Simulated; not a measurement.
An input:

```yaml
crystal:
  lattice:
    - [0.0, 2.7850764218, 2.7850764218]
    - [2.7850764218, 0.0, 2.7850764218]
    - [2.7850764218, 2.7850764218, 0.0]
  atoms:
    - { symbol: Ir, position: [0.125, 0.125, 0.125] }
    - { symbol: Ir, position: [0.875, 0.875, 0.875] }
hamiltonian:
  xc: pbe
  pseudopotentials:
    kind: paw
    paw:
      Ir: "pseudopotentials/Ir.paw"
basis:
  ecutwfc: 420
  fft_grid_basis: typed
kpoints:
  mp_grid: { grid: [5, 5, 5], shift: [0, 0, 0] }
magnetization:
  spin_polarized: false
scf:
  occupations: { method: fermi_dirac, width: 0.1 }
```

and its output:

```
Engine: dft, aarch64-unknown-linux-gnu
Pseudopotentials: kind: paw
Pseudopotential: Ir, paw, valence charge 17, recommended cutoff 420 eV (normal) 
Functional definition: PBE
  parameter kappa = 0.804
  parameter beta = 0.06672455060314922
  exchange = pbe_x(kappa = kappa, mu = beta*pi^2/3)
  correlation = pbe_c(beta = beta)
Crystal: 2 atoms, lattice volume = 43.206 Å³
Basis set: ecut = 420 eV, 869 PW (Γ)
Bands: 21, of which v1, the nominal top of the filled ones, is band 17 counted from 1 (16 counted from 0)
Symmetry: 48 space group operations
Space group: Fd-3m (ITA 227), of the structure as read, at distance tolerance 3.5e-5 Å
k-points: 10 of 125
Non-local potential: Ir, projectors of the file, l = 0: 3, l = 1: 2, l = 2: 2, l = 3: 1
PAW form: soft (Blöchl's): semilocal exchange-correlation on the pseudo side does not see the compensation charge
PAW one-centre angular grid: Ir, 590 points (default); XC on 64 Gauss nodes
Initial density: superposition of atomic densities (neutral atoms: chi_scale 0, normalization atom), corrected by the library's trained network
Initial wavefunctions: pseudopotential atomic-orbital guess
Functional: x = pbe(κ = 0.804, μ = 0.2195149727645171), c = pbe(β = 0.06672455060314922)
SCF iter   1: F=—  HF=-23868.637675 eV  |F-HF|=—  |Δ(HF+E_count)|=         —  Δρ=1.08e-2  dr2=1.70e-2  ethr=1.77e-3  ⟨swp⟩=5.5  Hψ=867  notcnv=0
SCF iter   2: F=—  HF=-23868.640385 eV  |F-HF|=—  |Δ(HF+E_count)|=   2.71e-3  Δρ=2.90e-3  dr2=2.56e-3  ethr=5.01e-5  ⟨swp⟩=2.1  Hψ=410  notcnv=0
SCF iter   3: F=—  HF=-23868.639844 eV  |F-HF|=—  |Δ(HF+E_count)|=   5.42e-4  Δρ=7.74e-4  dr2=2.47e-4  ethr=7.53e-6  ⟨swp⟩=2.0  Hψ=371  notcnv=0
SCF iter   4: F=—  HF=-23868.639777 eV  |F-HF|=—  |Δ(HF+E_count)|=   6.68e-5  Δρ=1.48e-4  dr2=8.44e-6  ethr=7.26e-7  ⟨swp⟩=2.0  Hψ=299  notcnv=0
SCF iter   5: F=—  HF=-23868.639790 eV  |F-HF|=—  |Δ(HF+E_count)|=   1.30e-5  Δρ=1.77e-5  dr2=1.07e-7  ethr=2.48e-8  ⟨swp⟩=2.2  Hψ=317  notcnv=0
SCF iter   6: F=-23868.639790 eV  HF=-23868.639790 eV  |F-HF|=5.02e-10  |Δ(HF+E_count)|=   9.78e-8  Δρ=1.30e-6  dr2=4.50e-10  ethr=2.94e-10  ⟨swp⟩=2.2  Hψ=424  notcnv=0
SCF 1 converged in 6 iterations: F = -23868.639790 eV  dr2 = 4.50e-10
SCF converged after 6 iterations
Free energy (F): -23868.639790 eV
Harris-Foulkes:  -23868.639790 eV  (|F-HF|=5.02e-10)
Internal energy: -23868.569095 eV  (E = F + TS)
E sigma→0 (E₀):  -23868.604443 eV
Entropy (-TS):   -0.070695 eV (-35.347 meV/atom)
Fermi energy:    15.304978 eV
--- Per-component energies (eV) ---
  E_band       = -516.327619
  E_kinetic    = 1238.440297
  E_local      = -3659.809144  (includes V_loc(G=0)·N_el)
  E_nonlocal   = 148.635819
  E_hartree    = 1407.792653
  E_xc         = -531.664290
  E_vxc        = -594.312596  (∫ρ·V_xc dr)
  E_paw        = -18447.452573  (= ΣΔE_a)
  E_vpaw       = -464.867823  (= ΣTr[D̂ρ^β])
  E_aug_tail   = 0.000119  (compensation charges beyond the density's cutoff)
  E_ewald      = -4024.511976
  E_smearing   = -0.070695  (= −TS)
  E_closure    = 0.000000  (closes the sum)
  Σ components = -23868.639790   (vs F -23868.639790, Δ=0.00e0)
```

Launched by

```sh
dft run input.yaml --threads 4 --pin off --max-ram 8192MiB --backend cpu --events-out ev --progress --plain --runs-dir out
```

On 4 threads of Arm Neoverse V2 (shared host) this took about 0.24 s of wall time and 0.58 s of CPU time, with 0.26 GiB at the peak.
